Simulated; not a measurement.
Below is a relaxed structure of Zn2SnO. The cell was found from a structure generator's guess, not taken from experiment.

These are results of DFT PBE, scalar-relativistic, plane waves, PAW, not measurements. Cutoff 420 eV, Γ-centred mesh, Gaussian smearing, no spin polarisation.

```
CELL_PARAMETERS angstrom
-2.69625 2.69625 2.39067
2.69625 -2.69625 2.39067
2.69625 2.69625 -2.39067
ATOMIC_POSITIONS crystal
Zn 0.50000 0.00000 0.50000
Zn 0.00000 0.50000 0.50000
Sn 0.00000 0.00000 0.00000
O 0.50000 0.50000 0.00000
```

The zero of energy is the elements' standard structures at the same level (O₂ as a molecule); no fitted shifts are applied. The references include grey tin.

(1) Find its symmetry and describe it.

(2) What is its formation energy per atom?

(3) Is it a metal?

## Answers

(1) I4/mmm (No. 139). Conventional cell: a = 5.393 Å, c = 4.781 Å. Around Zn lie 2 Zn at 2.39 Å, 2 O at 2.70 Å and 2 Sn at 2.70 Å; around Sn lie 2 O at 2.39 Å and 4 Zn at 2.70 Å; around O lie 2 Sn at 2.39 Å and 4 Zn at 2.70 Å.

(2) −0.08 eV/atom.

(3) Yes, bands cross the Fermi level on the 14×14×14 mesh.

The last run used a 14×14×14 mesh for its 4-atom cell and Gaussian smearing of 0.10 eV. A structure relaxed within its symmetry needn't be a true minimum. Another cell of Zn2SnO relaxed alike, in Cmmm, lies 296 meV/atom lower, so this cell isn't the stable form at this level.

Wall times with 4 atoms in the input, where recorded: PBE single point, 14 s; PBE cell relaxation (3 runs), 2.8 to 4.8 min each. They ran on one thread of Intel Xeon at 2.5 GHz (Skylake/Cascade Lake). Launch command: `dft run input.yaml --threads 1 --pin off --max-ram 2560MiB --backend cpu --events-out ev --progress --plain --runs-dir out`. This isn't a like-for-like benchmark. The hosts were shared with other jobs. The program was a development build.
